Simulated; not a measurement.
Computed with an electronic-structure code, DFT PBE, scalar-relativistic, plane waves, PAW. All cells share a 420 eV cutoff and Γ-centred k meshes spaced at most about 0.3 Å⁻¹ (about 0.25 or finer for metals, 2π included). No spin polarisation.

Each guess is relaxed in cell and atoms at zero pressure, on a coarse mesh first where it starts far from rest and then on a converged one. The steps can't lower the symmetry of the start, but it can rise. Energies are static (0 K, no zero-point motion).

Two unrelaxed guesses for Ge2Sb3O:

A.

```yaml
crystal:
  lattice:
    - [5.82049, 0.00000, 0.00000]
    - [-2.91024, 5.04069, 0.00000]
    - [0.00000, 0.00000, 4.97484]
  atoms:
    - { symbol: Ge, position: [0.66667, 0.33333, 0.32500] }
    - { symbol: Ge, position: [0.33333, 0.66667, 0.67500] }
    - { symbol: Sb, position: [0.50000, 0.00000, 0.00000] }
    - { symbol: Sb, position: [0.00000, 0.50000, 0.00000] }
    - { symbol: Sb, position: [0.50000, 0.50000, 0.00000] }
    - { symbol: O, position: [0.00000, 0.00000, 0.50000] }
```

B.

```yaml
crystal:
  lattice:
    - [-3.05100, 3.05100, 3.74072]
    - [3.05100, -3.05100, 3.74072]
    - [3.05100, 3.05100, -3.74072]
  atoms:
    - { symbol: Ge, position: [0.20231, 0.20231, 0.00000] }
    - { symbol: Ge, position: [0.79769, 0.79769, 0.00000] }
    - { symbol: Sb, position: [0.75000, 0.25000, 0.50000] }
    - { symbol: Sb, position: [0.25000, 0.75000, 0.50000] }
    - { symbol: Sb, position: [0.50000, 0.50000, 0.00000] }
    - { symbol: O, position: [0.00000, 0.00000, 0.00000] }
```

Question: Where do they end, and which end is lower?

Answer: B ends lower, by 0.66 eV/atom. A: P-3m1 at 24.3 Å³/atom → P6/mmm at 25.9 Å³/atom; B: I4/mmm at 23.2 Å³/atom → I4/mmm at 25.0 Å³/atom. Counting Ge or Sb atoms around O (for each partner element, those within 1.25 times its shortest distance or 1.15 times the sum of covalent radii, where it is the nearest in units of that sum or under 1.3; the shortest distance is added where it exceeds 1.18 times the sum of covalent radii), the end of A has O 6 from 3.5 Å and the end of B has O 2. The end of A holds Sb–Sb nets (shortest 2.99 Å); in the end of B the shortest Sb–Sb distance is 3.70 Å. End of A. Conventional cell: a = 5.986 Å, c = 5.016 Å. Ge is surrounded by 6 Sb at 3.05 Å, 3 O at 3.46 Å and 3 Ge at 3.46 Å; Sb has 4 Sb at 2.99 Å, 4 Ge at 3.05 Å and 4 O at 3.90 Å; O has 6 Ge at 3.46 Å and 12 Sb at 3.90 Å (long against the sum of covalent radii). End of B. Conventional cell: a = 5.513 Å, c = 9.888 Å. Around Ge lie 1 O at 1.78 Å, 4 Sb at 2.84 Å and 1 Sb at 3.16 Å; around Sb on a site of symmetry -4m2 lie 4 Ge at 2.84 Å; O is surrounded by 2 Ge at 1.78 Å; 1 more site not described.

Ends held by symmetry can be saddle points. Even the lowest of the cells shown lies +0.03 eV/atom against the elements. These runs have no spin–orbit coupling, which can matter for Sb. O stands nearly free of neighbours here, and without spin polarisation the energy of such atoms comes out too high. Some types were kept out of the candidates beforehand, so the set may lack a known form.
